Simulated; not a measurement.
**Two states of MnAs**

```
CELL_PARAMETERS angstrom
2.64362 2.64362 0.00000
-2.64362 2.64362 0.00000
0.00000 0.00000 5.28724
ATOMIC_POSITIONS crystal
Mn 0.00000 0.00000 0.00000
Mn 0.50000 0.50000 0.50000
As 0.00000 0.00000 0.50000
As 0.50000 0.50000 0.00000
```

The numbers come from plane-wave PAW DFT: PBE, 420 eV, 6×6×5 Γ-centred k points, fermi-dirac occupations (width 0.0607 eV). Nothing was relaxed.

State A: Mn1 up, Mn2 down (collinear spin). State B: Mn1 up, Mn2 up (collinear spin).

Which state is lower, and how do they differ?

State B is lower by 21.4 meV an atom at zero smearing.

```json
{"state": "A", "free energy (meV/atom)": "21.2", "largest moment in a small sphere (μB)": "3.66", "net moment (μB/cell)": "0.00", "gap on mesh (eV)": "metal", "pressure (GPa)": "-5.3", "largest force (eV/Å)": "0.00"}
{"state": "B", "free energy (meV/atom)": "0.0", "largest moment in a small sphere (μB)": "3.76", "net moment (μB/cell)": "7.68", "gap on mesh (eV)": "metal", "pressure (GPa)": "-4.5", "largest force (eV/Å)": "0.00"}
```

Origin: a known structure type with other elements, at an estimated volume, so it need not be a known compound.

Cost: of two timed runs behind this (inputs of 4 atoms), the shorter needed 23 s of wall time and the longer 27 s, on one thread (processor not recorded). Launch command: `dft run input.yaml --threads 1 --pin off --max-ram 2560MiB --backend cpu --events-out ev --progress --plain --runs-dir out`. The program was a development build.
